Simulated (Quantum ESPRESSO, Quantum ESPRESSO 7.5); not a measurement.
**CdS, zinc blende or diamond type, strained in the (001) plane, stepped through biaxial strain in the plane**

Wanted: a table for CdS, zinc blende or diamond type, strained in the (001) plane against biaxial strain in the plane, and what can be fitted to it.

Program: Quantum ESPRESSO 7.5. Level of theory: plane-wave DFT, PBE, GBRV ultrasoft pseudopotentials. Results are calculated unless marked as measured.

Report form: the programs' logs are mostly left out.

### Step 1. The starting structure

Symmetry: F-43m, No. 216, cubic system. Conventional cell: a = 5.940 Å, b = 5.940 Å, c = 5.940 Å, α = 90.00°, β = 90.00°, γ = 90.00°. Cd has 4 S at 2.57 Å nearest. Nearest to S lie 4 Cd at 2.57 Å. Farther neighbours and most contacts between anions are not listed.

Set-up: The cubic cell is relaxed first; each member is held at its strain in the plane while the axis along [001] relaxes. pwcond (ikind = 0) gives the complex bands along [001] at three points across. Fixed occupations.

Members -2, -1, 0, 1 and 2 took the same steps and show in the table alone.

### Step 2. Variable-cell relaxation of the reference

The bulk crystal is relaxed in cell and atoms; the members are built on its lattice constants.

ref.vc.in

```
&control
  prefix = 'ref.vc'
  outdir = './out'
  pseudo_dir = './pseudo'
  nstep = 40
  forc_conv_thr = 0.001
  calculation = 'vc-relax'
/
&system
  ibrav = 0
  nat = 4
  ntyp = 2
  ecutwfc = 50
  ecutrho = 250
  occupations = 'fixed'
/
&electrons
  conv_thr = 1e-10
  mixing_beta = 0.6
  electron_maxstep = 120
/
&ions
/
&cell
  press_conv_thr = 0.2
/
ATOMIC_SPECIES
  Cd  112.4140  cd_pbe_v1.uspp.F.UPF
  S   32.0600  s_pbe_v1.4.uspp.F.UPF
CELL_PARAMETERS angstrom
  4.20021428024809 0.00000000000000 0.00000000000000
  0.00000000000000 4.20021428024809 0.00000000000000
  0.00000000000000 0.00000000000000 5.94000000000000
ATOMIC_POSITIONS crystal
  Cd  0.000000000000 0.000000000000 0.000000000000
  S   0.500000000000 0.000000000000 0.250000000000
  Cd  0.500000000000 0.500000000000 0.500000000000
  S   0.000000000000 0.500000000000 0.750000000000
K_POINTS automatic
  6 6 6 0 0 0
```

Command:

```sh
OMP_NUM_THREADS=1 mpirun -n 4 pw.x -nk 4 -in ref.vc.in > ref.vc.out
```

Run time: 2.8 min. Hardware: 4 MPI ranks of Intel Xeon Platinum 8259CL at 2.50GHz (Skylake/Cascade Lake), shared host; peak memory 0.51 GiB.

The steps of the relaxation:

| step | energy less that of the first step (eV) | largest force (eV/Å) | volume (Å³) |
| --- | --- | --- | --- |
| 1 | 0.0000 | 0.0000 | 104.79 |
| 2 | -0.0006 | 0.0000 | 104.55 |
| 3 | -0.0012 | 0.0000 | 104.19 |
| 4 | -0.0013 | 0.0000 | 103.85 |
| 5 | 0.0009 | 0.0000 | 103.85 |

| cell as run | before | after | change |
| --- | --- | --- | --- |
| a (Å) | 4.200 | 4.188 | -0.3 % |
| b (Å) | 4.200 | 4.188 | -0.3 % |
| c (Å) | 5.940 | 5.922 | -0.3 % |
| volume (Å³/atom) | 26.20 | 25.96 | -0.9 % |

Final coordinates:

```cif
data_structure
_symmetry_space_group_name_H-M 'P 1'
_symmetry_Int_Tables_number 1
_cell_length_a 4.1878
_cell_length_b 4.1878
_cell_length_c 5.9216
_cell_angle_alpha 90.000
_cell_angle_beta 90.000
_cell_angle_gamma 90.000
_cell_volume 103.85
loop_
_atom_site_label
_atom_site_type_symbol
_atom_site_fract_x
_atom_site_fract_y
_atom_site_fract_z
_atom_site_occupancy
Cd1 Cd 0.00000 0.00000 0.00000 1
S2 S 0.50000 0.00000 0.25000 1
Cd3 Cd 0.50000 0.50000 0.50000 1
S4 S 0.00000 0.50000 0.75000 1
```

 The last row is no step: it is a fresh SCF in the final cell with a new plane-wave basis, +2 meV from the row before.

Numbers from this step:

- free energy: -3780.1380 eV
- valence top, on the run's zero: 5.060 eV

### Step 3. Relaxing cell and ions, -4 %

What the set-up leaves free in this member is relaxed.

m0.relax.in

```
&control
  prefix = 'm0.relax'
  outdir = './out'
  pseudo_dir = './pseudo'
  nstep = 40
  forc_conv_thr = 0.001
  calculation = 'vc-relax'
/
&system
  ibrav = 0
  nat = 4
  ntyp = 2
  ecutwfc = 50
  ecutrho = 250
  occupations = 'fixed'
/
&electrons
  conv_thr = 1e-10
  mixing_beta = 0.6
  electron_maxstep = 120
/
&ions
/
&cell
  cell_dofree = 'z'
  press_conv_thr = 0.3
/
ATOMIC_SPECIES
  Cd  112.4140  cd_pbe_v1.uspp.F.UPF
  S   32.0600  s_pbe_v1.4.uspp.F.UPF
CELL_PARAMETERS angstrom
  4.02030126144000 0.00000000000000 0.00000000000000
  0.00000000000000 4.02030126144000 0.00000000000000
  0.00000000000000 0.00000000000000 5.92164832000000
ATOMIC_POSITIONS crystal
  Cd  0.000000000000 0.000000000000 0.000000000000
  S   0.500000000000 0.000000000000 0.249999996600
  Cd  0.500000000000 0.500000000000 0.500000000000
  S   0.000000000000 0.500000000000 0.750000003400
K_POINTS automatic
  6 6 6 0 0 0
```

Command:

```sh
OMP_NUM_THREADS=1 mpirun -n 4 pw.x -nk 4 -in m0.relax.in > m0.relax.out
```

Run time: 3.8 min. Hardware: 4 MPI ranks; peak memory 0.51 GiB; 15 min of CPU time.

Step by step:

| step | energy less that of the first step (eV) | largest force (eV/Å) | volume (Å³) |
| --- | --- | --- | --- |
| 1 | 0.0000 | 0.0000 | 95.71 |
| 2 | -0.0229 | 0.0000 | 96.51 |
| 3 | -0.0504 | 0.0000 | 97.72 |
| 4 | -0.0764 | 0.0000 | 99.53 |
| 5 | -0.0848 | 0.0000 | 101.25 |
| 6 | -0.0848 | 0.0000 | 101.30 |
| 7 | -0.0934 | 0.0000 | 101.30 |

| conventional cell, symmetrised | before | after | change |
| --- | --- | --- | --- |
| a (Å) | 4.020 | 4.020 | -0.0 % |
| b (Å) | 4.020 | 4.020 | -0.0 % |
| c (Å) | 5.922 | 6.268 | +5.8 % |
| volume (Å³/atom) | 23.93 | 25.33 | +5.8 % |

 The last row is no step: it is a fresh SCF in the final cell with a new plane-wave basis, -9 meV from the row before.

Read from the output:

| Item | Value |
| --- | --- |
| free energy | -3780.0782 eV |
| valence top, on the run's zero | 5.466 eV |

### Step 4. Self-consistent run, -4 %

The self-consistent run of this member.

m0.scf.in

```
&control
  prefix = 'm0.scf'
  outdir = './out'
  pseudo_dir = './pseudo'
  calculation = 'scf'
  tprnfor = .true.
/
&system
  ibrav = 0
  nat = 4
  ntyp = 2
  ecutwfc = 40
  ecutrho = 200
  occupations = 'fixed'
  nbnd = 22
/
&electrons
  conv_thr = 1e-09
  mixing_beta = 0.6
  electron_maxstep = 120
/
ATOMIC_SPECIES
  Cd  112.4140  cd_pbe_v1.uspp.F.UPF
  S   32.0600  s_pbe_v1.4.uspp.F.UPF
CELL_PARAMETERS angstrom
  4.02030126100000 0.00000000000000 0.00000000000000
  0.00000000000000 4.02030126100000 0.00000000000000
  0.00000000000000 0.00000000000000 6.26750655200000
ATOMIC_POSITIONS crystal
  Cd  0.000000000000 0.000000000000 0.000000000000
  S   0.500000000000 0.000000000000 0.250000000800
  Cd  0.500000000000 0.500000000000 0.500000000000
  S   0.000000000000 0.500000000000 0.749999999200
K_POINTS automatic
  6 6 6 0 0 0
```

Command:

```sh
OMP_NUM_THREADS=1 mpirun -n 4 pw.x -nk 4 -in m0.scf.in > m0.scf.out
```

It took 24 s on 4 MPI ranks; peak memory 0.4 GiB; 95 s of CPU time.

This step gave:

```
free energy                          : -3780.0536 eV
valence top, on the run's zero       : 5.467 eV
conduction bottom, on the run's zero : 6.401 eV
gap by band count                    : 0.9346 eV
```

### Step 5. Complex band structure, -4 %

pwcond with ikind = 0 solves for the decaying states at each energy.

m0.cbs.in

```
&inputcond
  outdir = './out'
  prefixl = 'm0.scf'
  band_file = 'm0.cbs'
  ikind = 0
  ewind = 4.0
  epsproj = 1e-05
  nz1 = 7
  energy0 = 3.0
  denergy = -0.1
/
3
  0.00000000 0.00000000 1.00000000
  0.50000000 0.00000000 1.00000000
  0.50000000 0.50000000 1.00000000
41
```

Command:

```sh
OMP_NUM_THREADS=1 mpirun -n 4 pwcond.x -in m0.cbs.in > m0.cbs.out
```

Run time: 7.9 min. Hardware: 4 MPI ranks; peak memory 0.36 GiB; 31 min of CPU time.

K across = (0, 0) in the cell's reciprocal vectors; values within 0.0025 1/Å of each other count once, columns are sorted by size at each energy, a dash where no further value was kept. Table of Im kz of the slowest decaying states by energy, zero at the highest filled level of the SCF mesh:

| energy (eV) | decay 1 (Å⁻¹) | decay 2 (Å⁻¹) | decay 3 (Å⁻¹) |
| --- | --- | --- | --- |
| -1.00 | 1.15 | 1.51 | 1.71 |
| -0.80 | 1.14 | 1.50 | 1.71 |
| -0.60 | 1.13 | 1.49 | 1.71 |
| -0.40 | 1.11 | 1.48 | 1.71 |
| -0.20 | 0.067 | 1.10 | 1.46 |
| 0.00 | 0.013 | 0.093 | 1.09 |
| 0.10 | 0.099 | 0.139 | 1.08 |
| 0.30 | 0.104 | 0.232 | 1.07 |
| 0.50 | 0.098 | 0.29 | 1.05 |
| 0.70 | 0.08 | 0.333 | 1.03 |
| 0.90 | 0.033 | 0.366 | 1.01 |
| 1.10 | 0.393 | 0.99 | 1.39 |
| 1.30 | 0.415 | 0.966 | 1.38 |
| 1.50 | 0.433 | 0.939 | 1.36 |
| 1.70 | 0.447 | 0.91 | 1.35 |
| 1.90 | 0.459 | 0.879 | 1.34 |
| 2.00 | 0.464 | 0.863 | 1.33 |
| 2.20 | 0.472 | 0.764 | 0.893 |
| 2.40 | 0.477 | 0.699 | 0.886 |
| 2.60 | 0.481 | 0.64 | 0.868 |
| 2.80 | 0.483 | 0.581 | 0.844 |
| 3.00 | 0.484 | 0.52 | 0.816 |

K across = (1/2, 0) in the cell's reciprocal vectors; values within 0.0025 1/Å of each other count once, columns are sorted by size at each energy, a dash where no further value was kept. The Im kz of the slowest decaying states by energy, zero at the highest filled level of the SCF mesh:

| energy (eV) | decay 1 (Å⁻¹) | decay 2 (Å⁻¹) | decay 3 (Å⁻¹) |
| --- | --- | --- | --- |
| -1.00 | 0.056 | 0.971 | - |
| -0.90 | 0.107 | 0.901 | 1.37 |
| -0.80 | 0.138 | 0.809 | 1.38 |
| -0.70 | 0.162 | 0.654 | 1.4 |
| -0.60 | 0.181 | 0.483 | 1.44 |
| -0.50 | 0.197 | 0.712 | 1.44 |
| -0.40 | 0.211 | 0.79 | 1.44 |
| -0.20 | 0.232 | 0.863 | 1.43 |
| -0.10 | 0.241 | 0.883 | 1.43 |
| 0.00 | 0.248 | 0.898 | 1.43 |
| 0.10 | 0.255 | 0.909 | 1.43 |
| 0.20 | 0.26 | 0.918 | 1.42 |
| 0.30 | 0.264 | 0.924 | 1.42 |
| 0.40 | 0.268 | 0.929 | 1.42 |
| 0.50 | 0.271 | 0.932 | 1.42 |
| 0.60 | 0.273 | 0.935 | 1.42 |
| 0.70 | 0.274 | 0.936 | 1.41 |
| 0.80 | 0.275 | 0.936 | 1.41 |
| 0.90 | 0.274 | 0.936 | 1.41 |
| 1.10 | 0.272 | 0.934 | 1.41 |
| 1.20 | 0.269 | 0.933 | 1.41 |
| 1.30 | 0.266 | 0.931 | 1.40 |
| 1.40 | 0.262 | 0.928 | 1.40 |
| 1.50 | 0.257 | 0.925 | 1.35 |
| 1.60 | 0.252 | 0.922 | 1.28 |
| 1.70 | 0.245 | 0.918 | 1.25 |
| 1.80 | 0.238 | 0.914 | 1.21 |
| 1.90 | 0.229 | 0.91 | 1.18 |
| 2.00 | 0.219 | 0.906 | 1.16 |
| 2.10 | 0.207 | 0.901 | - |
| 2.20 | 0.194 | 0.897 | 1.11 |
| 2.40 | 0.161 | 0.886 | 1.07 |
| 2.50 | 0.139 | 0.88 | 1.05 |
| 2.60 | 0.111 | 0.875 | 1.03 |
| 2.70 | 0.069 | 0.869 | 1.01 |
| 2.80 | 0.862 | 0.99 | - |
| 2.90 | 0.856 | 0.972 | 1.76 |
| 3.00 | 0.849 | 0.954 | 1.76 |

K across = (1/2, 1/2) in the cell's reciprocal vectors; values within 0.0025 1/Å of each other count once, columns are sorted by size at each energy, a dash where no further value was kept. The Im kz of the slowest decaying states by energy, zero at the highest filled level of the SCF mesh:

| energy (eV) | decay 1 (Å⁻¹) | decay 2 (Å⁻¹) | decay 3 (Å⁻¹) |
| --- | --- | --- | --- |
| -1.00 | 0.383 | 0.472 | 1.58 |
| -0.90 | 0.392 | 0.48 | 1.58 |
| -0.70 | 0.405 | 0.491 | 1.59 |
| -0.60 | 0.41 | 0.496 | 1.59 |
| -0.40 | 0.417 | 0.503 | 1.60 |
| -0.30 | 0.419 | 0.505 | 1.60 |
| -0.20 | 0.421 | 0.507 | 1.60 |
| 0.00 | 0.423 | 0.509 | 1.60 |
| 0.10 | 0.423 | 0.509 | 1.60 |
| 0.20 | 0.422 | 0.509 | 1.6 |
| 0.40 | 0.42 | 0.507 | 1.59 |
| 0.50 | 0.418 | 0.505 | 1.59 |
| 0.70 | 0.412 | 0.501 | 1.58 |
| 0.80 | 0.409 | 0.498 | 1.58 |
| 0.90 | 0.405 | 0.495 | 1.57 |
| 1.10 | 0.396 | 0.488 | 1.57 |
| 1.20 | 0.39 | 0.483 | 1.56 |
| 1.30 | 0.385 | 0.479 | 1.56 |
| 1.50 | 0.372 | 0.468 | 1.55 |
| 1.60 | 0.365 | 0.463 | 1.55 |
| 1.80 | 0.349 | 0.45 | 1.54 |
| 1.90 | 0.34 | 0.443 | 1.54 |
| 2.00 | 0.331 | 0.436 | 1.53 |
| 2.20 | 0.31 | 0.42 | 1.52 |
| 2.30 | 0.299 | 0.411 | 1.52 |
| 2.40 | 0.286 | 0.401 | 1.52 |
| 2.60 | 0.259 | 0.381 | 1.51 |
| 2.70 | 0.243 | 0.369 | 1.50 |
| 2.90 | 0.206 | 0.344 | 1.50 |
| 3.00 | 0.184 | 0.33 | 1.49 |

### Step 6. Relaxing cell and ions, -3 %

m1.relax.in

```
&control
  prefix = 'm1.relax'
  outdir = './out'
  pseudo_dir = './pseudo'
  nstep = 40
  forc_conv_thr = 0.001
  calculation = 'vc-relax'
/
&system
  ibrav = 0
  nat = 4
  ntyp = 2
  ecutwfc = 50
  ecutrho = 250
  occupations = 'fixed'
/
&electrons
  conv_thr = 1e-10
  mixing_beta = 0.6
  electron_maxstep = 120
/
&ions
/
&cell
  cell_dofree = 'z'
  press_conv_thr = 0.3
/
ATOMIC_SPECIES
  Cd  112.4140  cd_pbe_v1.uspp.F.UPF
  S   32.0600  s_pbe_v1.4.uspp.F.UPF
CELL_PARAMETERS angstrom
  4.06217939958000 0.00000000000000 0.00000000000000
  0.00000000000000 4.06217939958000 0.00000000000000
  0.00000000000000 0.00000000000000 5.92164832000000
ATOMIC_POSITIONS crystal
  Cd  0.000000000000 0.000000000000 0.000000000000
  S   0.500000000000 0.000000000000 0.249999996600
  Cd  0.500000000000 0.500000000000 0.500000000000
  S   0.000000000000 0.500000000000 0.750000003400
K_POINTS automatic
  6 6 6 0 0 0
```

Command:

```sh
OMP_NUM_THREADS=1 mpirun -n 4 pw.x -nk 4 -in m1.relax.in > m1.relax.out
```

Elapsed: 3.6 min, on 4 MPI ranks; peak memory 0.51 GiB.

The steps of the relaxation:

| step | energy less that of the first step (eV) | largest force (eV/Å) | volume (Å³) |
| --- | --- | --- | --- |
| 1 | 0.0000 | 0.0000 | 97.71 |
| 2 | -0.0118 | 0.0000 | 98.30 |
| 3 | -0.0262 | 0.0000 | 99.17 |
| 4 | -0.0407 | 0.0000 | 100.47 |
| 5 | -0.0470 | 0.0000 | 102.04 |
| 6 | -0.0470 | 0.0000 | 102.08 |
| 7 | -0.0544 | 0.0000 | 102.08 |

| conventional cell, symmetrised | before | after | change |
| --- | --- | --- | --- |
| a (Å) | 4.062 | 4.062 | +0.0 % |
| b (Å) | 4.062 | 4.062 | +0.0 % |
| c (Å) | 5.922 | 6.186 | +4.5 % |
| volume (Å³/atom) | 24.43 | 25.52 | +4.5 % |

The relaxed structure:

```xyz
4
Lattice="4.0622 0.0000 0.0000 0.0000 4.0622 0.0000 0.0000 0.0000 6.1860" Properties=species:S:1:pos:R:3 pbc="T T T"
Cd    0.0000    0.0000    0.0000
S     2.0311    0.0000    1.5465
Cd    2.0311    2.0311    3.0930
S     0.0000    2.0311    4.6395
```

 The last row is no step: it is a fresh SCF in the final cell with a new plane-wave basis, -7 meV from the row before.

Read from the output:

```
free energy                    : -3780.1040 eV
valence top, on the run's zero : 5.346 eV
```

### Step 7. SCF with pw.x, -3 %

m1.scf.in

```
&control
  prefix = 'm1.scf'
  outdir = './out'
  pseudo_dir = './pseudo'
  calculation = 'scf'
  tprnfor = .true.
/
&system
  ibrav = 0
  nat = 4
  ntyp = 2
  ecutwfc = 40
  ecutrho = 200
  occupations = 'fixed'
  nbnd = 22
/
&electrons
  conv_thr = 1e-09
  mixing_beta = 0.6
  electron_maxstep = 120
/
ATOMIC_SPECIES
  Cd  112.4140  cd_pbe_v1.uspp.F.UPF
  S   32.0600  s_pbe_v1.4.uspp.F.UPF
CELL_PARAMETERS angstrom
  4.06217940000000 0.00000000000000 0.00000000000000
  0.00000000000000 4.06217940000000 0.00000000000000
  0.00000000000000 0.00000000000000 6.18600526300000
ATOMIC_POSITIONS crystal
  Cd  0.000000000000 0.000000000000 0.000000000000
  S   0.500000000000 0.000000000000 0.250000001400
  Cd  0.500000000000 0.500000000000 0.500000000000
  S   0.000000000000 0.500000000000 0.749999998600
K_POINTS automatic
  6 6 6 0 0 0
```

Command:

```sh
OMP_NUM_THREADS=1 mpirun -n 4 pw.x -nk 4 -in m1.scf.in > m1.scf.out
```

It took 27 s on 4 MPI ranks; peak memory 0.41 GiB.

Numbers from this step:

```
free energy                          : -3780.0794 eV
conduction bottom, on the run's zero : 6.306 eV
gap by band count                    : 0.9590 eV
```

### Step 8. Complex bands with pwcond.x, -3 %

m1.cbs.in, as its differences from the input of step 5:

```diff
@@ -2,4 +2,4 @@
   outdir = './out'
-  prefixl = 'm0.scf'
-  band_file = 'm0.cbs'
+  prefixl = 'm1.scf'
+  band_file = 'm1.cbs'
   ikind = 0
```

Command:

```sh
OMP_NUM_THREADS=1 mpirun -n 4 pwcond.x -in m1.cbs.in > m1.cbs.out
```

It took 8.4 min on 4 MPI ranks; peak memory 0.37 GiB.

K across = (0, 0) in the cell's reciprocal vectors; values within 0.0025 1/Å of each other count once, columns are sorted by size at each energy, a dash where no further value was kept. Table of Im kz of the slowest decaying states by energy, zero at the highest filled level of the SCF mesh:

| energy (eV) | decay 1 (Å⁻¹) | decay 2 (Å⁻¹) | decay 3 (Å⁻¹) |
| --- | --- | --- | --- |
| -1.00 | 1.14 | 1.49 | 1.72 |
| -0.90 | 1.13 | 1.48 | 1.72 |
| -0.80 | 1.13 | 1.47 | 1.72 |
| -0.70 | 1.12 | 1.47 | 1.73 |
| -0.60 | 1.12 | 1.46 | 1.73 |
| -0.50 | 1.11 | 1.46 | 1.73 |
| -0.40 | 1.10 | 1.45 | 1.72 |
| -0.20 | 0.042 | 1.09 | 1.44 |
| -0.10 | 0.067 | 1.08 | 1.44 |
| 0.00 | 0.009 | 0.082 | 1.08 |
| 0.10 | 0.091 | 0.139 | 1.07 |
| 0.20 | 0.097 | 0.194 | 1.06 |
| 0.30 | 0.1 | 0.234 | 1.05 |
| 0.40 | 0.1 | 0.266 | 1.05 |
| 0.50 | 0.097 | 0.293 | 1.04 |
| 0.60 | 0.091 | 0.316 | 1.03 |
| 0.70 | 0.082 | 0.336 | 1.02 |
| 0.80 | 0.067 | 0.354 | 1.01 |
| 0.90 | 0.043 | 0.37 | 0.995 |
| 1.10 | 0.397 | 0.971 | 1.36 |
| 1.20 | 0.409 | 0.958 | 1.36 |
| 1.30 | 0.419 | 0.945 | 1.35 |
| 1.40 | 0.429 | 0.931 | 1.34 |
| 1.50 | 0.438 | 0.916 | 1.34 |
| 1.60 | 0.445 | 0.901 | 1.33 |
| 1.70 | 0.453 | 0.886 | 1.33 |
| 1.80 | 0.459 | 0.87 | 1.32 |
| 1.90 | 0.465 | 0.826 | 0.881 |
| 2.00 | 0.47 | 0.783 | 0.891 |
| 2.10 | 0.474 | 0.75 | 0.89 |
| 2.20 | 0.478 | 0.719 | 0.884 |
| 2.40 | 0.484 | 0.663 | 0.867 |
| 2.50 | 0.486 | 0.635 | 0.856 |
| 2.60 | 0.488 | 0.608 | 0.843 |
| 2.70 | 0.489 | 0.58 | 0.83 |
| 2.80 | 0.49 | 0.551 | 0.816 |
| 2.90 | 0.491 | 0.522 | 0.801 |
| 3.00 | 0.491 | 0.785 | 1.24 |

### Step 9. Variable-cell relaxation, 3 %

m7.relax.in

```
&control
  prefix = 'm7.relax'
  outdir = './out'
  pseudo_dir = './pseudo'
  nstep = 40
  forc_conv_thr = 0.001
  calculation = 'vc-relax'
/
&system
  ibrav = 0
  nat = 4
  ntyp = 2
  ecutwfc = 50
  ecutrho = 250
  occupations = 'fixed'
/
&electrons
  conv_thr = 1e-10
  mixing_beta = 0.6
  electron_maxstep = 120
/
&ions
/
&cell
  cell_dofree = 'z'
  press_conv_thr = 0.3
/
ATOMIC_SPECIES
  Cd  112.4140  cd_pbe_v1.uspp.F.UPF
  S   32.0600  s_pbe_v1.4.uspp.F.UPF
CELL_PARAMETERS angstrom
  4.31344822842000 0.00000000000000 0.00000000000000
  0.00000000000000 4.31344822842000 0.00000000000000
  0.00000000000000 0.00000000000000 5.92164832000000
ATOMIC_POSITIONS crystal
  Cd  0.000000000000 0.000000000000 0.000000000000
  S   0.500000000000 0.000000000000 0.249999996600
  Cd  0.500000000000 0.500000000000 0.500000000000
  S   0.000000000000 0.500000000000 0.750000003400
K_POINTS automatic
  6 6 6 0 0 0
```

Command:

```sh
OMP_NUM_THREADS=1 mpirun -n 4 pw.x -nk 4 -in m7.relax.in > m7.relax.out
```

Elapsed: 4.7 min, on 4 MPI ranks; peak memory 0.54 GiB; 19 min of CPU time.

The steps of the relaxation:

| step | energy less that of the first step (eV) | largest force (eV/Å) | volume (Å³) |
| --- | --- | --- | --- |
| 1 | 0.0000 | 0.0000 | 110.18 |
| 2 | -0.0065 | 0.0000 | 109.73 |
| 3 | -0.0130 | 0.0000 | 109.23 |
| 4 | -0.0216 | 0.0000 | 108.49 |
| 5 | -0.0315 | 0.0000 | 107.37 |
| 6 | -0.0396 | 0.0000 | 105.69 |
| 7 | -0.0406 | 0.0000 | 104.87 |
| 8 | -0.0248 | 0.0000 | 104.87 |

| conventional cell, symmetrised | before | after | change |
| --- | --- | --- | --- |
| a (Å) | 4.313 | 4.313 | -0.0 % |
| b (Å) | 4.313 | 4.313 | -0.0 % |
| c (Å) | 5.922 | 5.636 | -4.8 % |
| volume (Å³/atom) | 27.54 | 26.22 | -4.8 % |

The relaxed structure:

```xyz
4
Lattice="4.3134 0.0000 0.0000 0.0000 4.3134 0.0000 0.0000 0.0000 5.6364" Properties=species:S:1:pos:R:3 pbc="T T T"
Cd    0.0000    0.0000    0.0000
S     2.1567    0.0000    1.4091
Cd    2.1567    2.1567    2.8182
S     0.0000    2.1567    4.2273
```

 The last row is no step: it is a fresh SCF in the final cell with a new plane-wave basis, +16 meV from the row before, a sign that the cell is biased by the basis (Pulay stress).

Read from the output:

- free energy: -3780.1150 eV
- valence top, on the run's zero: 5.063 eV

### Step 10. Self-consistent run, 3 %

m7.scf.in

```
&control
  prefix = 'm7.scf'
  outdir = './out'
  pseudo_dir = './pseudo'
  calculation = 'scf'
  tprnfor = .true.
/
&system
  ibrav = 0
  nat = 4
  ntyp = 2
  ecutwfc = 40
  ecutrho = 200
  occupations = 'fixed'
  nbnd = 22
/
&electrons
  conv_thr = 1e-09
  mixing_beta = 0.6
  electron_maxstep = 120
/
ATOMIC_SPECIES
  Cd  112.4140  cd_pbe_v1.uspp.F.UPF
  S   32.0600  s_pbe_v1.4.uspp.F.UPF
CELL_PARAMETERS angstrom
  4.31344822800000 0.00000000000000 0.00000000000000
  0.00000000000000 4.31344822800000 0.00000000000000
  0.00000000000000 0.00000000000000 5.63637379500000
ATOMIC_POSITIONS crystal
  Cd  0.000000000000 0.000000000000 0.000000000000
  S   0.500000000000 0.000000000000 0.249999864800
  Cd  0.500000000000 0.500000000000 0.500000000000
  S   0.000000000000 0.500000000000 0.750000135200
K_POINTS automatic
  6 6 6 0 0 0
```

Command:

```sh
OMP_NUM_THREADS=1 mpirun -n 4 pw.x -nk 4 -in m7.scf.in > m7.scf.out
```

Wall time 34 s (4 MPI ranks); peak memory 0.41 GiB; 2.2 min of CPU time.

This step gave:

```
free energy                          : -3780.0904 eV
conduction bottom, on the run's zero : 5.918 eV
gap by band count                    : 0.8549 eV
```

[end of part 1 of 2]

[Logs are printed without paths, hosts, clocks, repeated set-up lines and the standing remarks that a program may print on its own settings, such as how far it seeks lower states.]

[Hosts, paths, dates, database ids (printed as entryN), source tags and the programs' standing remarks are cut or masked in the printed files.]

[Maps of the electrostatic potential energy from the unnamed code leave out the sawtooth potential of an applied field or a dipole correction, so their vacuum need not be flat; planar profiles and work functions include it.]
